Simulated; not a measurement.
**Slab of hcp Ti (0001), 4 layers**

The slab is cut from the hcp crystal, the stable phase, as relaxed on PAW files (17.40 Å³/atom), with 16 Å of vacuum and a dipole correction:

```
Ti
1.0
     2.93995    0.00000    0.00000
    -1.46997    2.54607    0.00000
     0.00000    0.00000   22.97180
Ti
4
Direct
  0.83333 0.16667 0.34825
  0.16667 0.83333 0.44942
  0.83333 0.16667 0.55058
  0.16667 0.83333 0.65175
```

Computed with an electronic-structure code; functional PBE, scalar-relativistic. Settings: a Γ-centred 13×13×1 k mesh, Fermi–Dirac smearing of 0.05 eV, no spin polarisation. Methods: LAPW: all electrons, basis error target 1 meV/atom; PAW: frozen-core files, cutoff 420 eV.

The bulk energy comes from a cell in the slab's orientation on a 13×13×7 mesh. The surface energy is (E(slab) − N·E(bulk))/2A at zero smearing, the mean of both faces; thin slabs carry quantum-size effects.

Question: As cut, the LAPW slab lies 1.962 eV above 4 atoms of bulk. What surface energy is that?

Answer: Over two faces of 7.49 Å² it is 131.0 meV/Å², and times 16.02 J/m² per eV/Å² that gives γ = 2.100 J/m².

| method | γ as cut (J/m²) | γ relaxed (J/m²) | Φ as cut (eV) | Φ relaxed (eV) |
| --- | --- | --- | --- | --- |
| LAPW | 2.100 | 1.969 | 4.46 | 4.42 |
| PAW | 2.098 | 1.967 | 4.46 | 4.42 |

Question: How do the spacings between the planes relax?

Answer: From the bottom face up: d12 -7.6 % of 2.324 Å, d23 +5.3 % of 2.324 Å, d34 -7.6 % of 2.324 Å.

Question: What changes if the vacuum is set to 9 Å?

Answer: LAPW then gives: no gap, work function 4.34 eV; PAW: no gap, work function 4.33 (top) and 4.35 (bottom) eV. The program warns that the vacuum is too thin.

Question: A field of 0.5 V/Å is applied along the normal, atoms held. What follows?

Answer: LAPW finds an induced dipole of 0.2337 e·Å a cell (PAW 0.2337), that is 11.30 Å for 4πα over the area, against 6.74 Å between the outer atoms.

Question: In the relaxed 1×1 cell, replace the outer, then the middle Ti by V, which changes a whole layer. What shift does this Z+1 picture give?

Answer: E(outer) − E(middle) = +0.15 eV by LAPW and +0.15 eV by PAW; a positive value puts the surface line at higher binding energy.

Time and hardware: 14 timed runs behind this (inputs of 2 to 4 atoms) needed 1.5 to 37 s of wall time each (median 13 s), on one thread of Intel Xeon 6975P-C (Granite Rapids). Launch command: `dft run input.yaml --threads 1 --pin off --max-ram 3584MiB --backend cpu --events-out ev --progress --plain --runs-dir out`. The hosts were shared, so the times are rough. The program was a development build.
